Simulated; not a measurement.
Theory: DFT PBE, scalar-relativistic, plane waves, PAW. Settings: cutoff 420 eV, Γ-centred meshes spaced at most about 0.3 Å⁻¹ (2π included), Gaussian smearing. No spin polarisation.

Each guess is relaxed in cell and atoms at zero pressure, on a coarse mesh first where it starts far from rest and then on a converged one. The steps can't lower the symmetry of the start, but it can rise. Energies are static (0 K, no zero-point motion).

Two unrelaxed guesses for Zn2SeS:

A.

```yaml
crystal:
  lattice:
    - [4.19901, 0.00000, 0.00000]
    - [-2.09950, 3.63645, 0.00000]
    - [0.00000, 0.00000, 6.01425]
  atoms:
    - { symbol: Zn, position: [0.33333, 0.66667, 0.09762] }
    - { symbol: Zn, position: [0.33333, 0.66667, 0.42011] }
    - { symbol: Se, position: [0.00000, 0.00000, 0.44415] }
    - { symbol: S, position: [0.00000, 0.00000, 0.09232] }
```

B.

```yaml
crystal:
  lattice:
    - [3.85397, 0.00000, 0.00000]
    - [-1.92698, 3.33763, 0.00000]
    - [0.00000, 0.00000, 12.62240]
  atoms:
    - { symbol: Zn, position: [0.00000, 0.00000, 0.00000] }
    - { symbol: Zn, position: [0.00000, 0.00000, 0.50000] }
    - { symbol: Zn, position: [0.33333, 0.66667, 0.25000] }
    - { symbol: Zn, position: [0.66667, 0.33333, 0.75000] }
    - { symbol: Se, position: [0.00000, 0.00000, 0.68750] }
    - { symbol: Se, position: [0.66667, 0.33333, 0.93750] }
    - { symbol: S, position: [0.00000, 0.00000, 0.18750] }
    - { symbol: S, position: [0.33333, 0.66667, 0.43750] }
```

**Question.** Which guess leads to the lower structure, and by how much?

**Answer.** B ends lower, by 237 meV/atom. A: P3m1 at 23.0 Å³/atom → P3m1 at 35.9 Å³/atom; B: P3m1 at 20.3 Å³/atom → P3m1 at 21.8 Å³/atom. Counting S or Se atoms around Zn (for each partner element, those within 1.25 times its shortest distance or 1.15 times the sum of covalent radii, where it is the nearest in units of that sum or under 1.3), the end of A has Zn 3 and the end of B has Zn 4. End of A. Conventional cell: a = 3.970 Å, c = 10.529 Å. Zn on its first site is surrounded by 3 S at 2.29 Å; around Se lie 3 Zn at 2.34 Å; around S lie 3 Zn at 2.29 Å; 1 more site not described. End of B. Conventional cell: a = 3.950 Å, c = 12.933 Å. Zn on its first site is surrounded by 1 S at 2.35 Å and 3 Se at 2.45 Å; Se on its first site is surrounded by 4 Zn at 2.45–2.48 Å; around S on its first site lie 4 Zn at 2.35–2.40 Å; 5 more sites not described.

Cells without such a test can be saddle points. Shaken at random and relaxed again, the end of B came back. Neither end is the lowest form computed: that has Se and S ordered on zinc blende sites, space group I-42d (No. 122) and lies 8 meV/atom below the better end. No dispersion correction is applied, so the spacing and binding between layers, chains or molecules are poorly described (P3m1 at 35.9 Å³/atom), and this can change margins and order among such cells. Some structure types and database cells were kept out of the candidates from the start, so a known form may be missing.
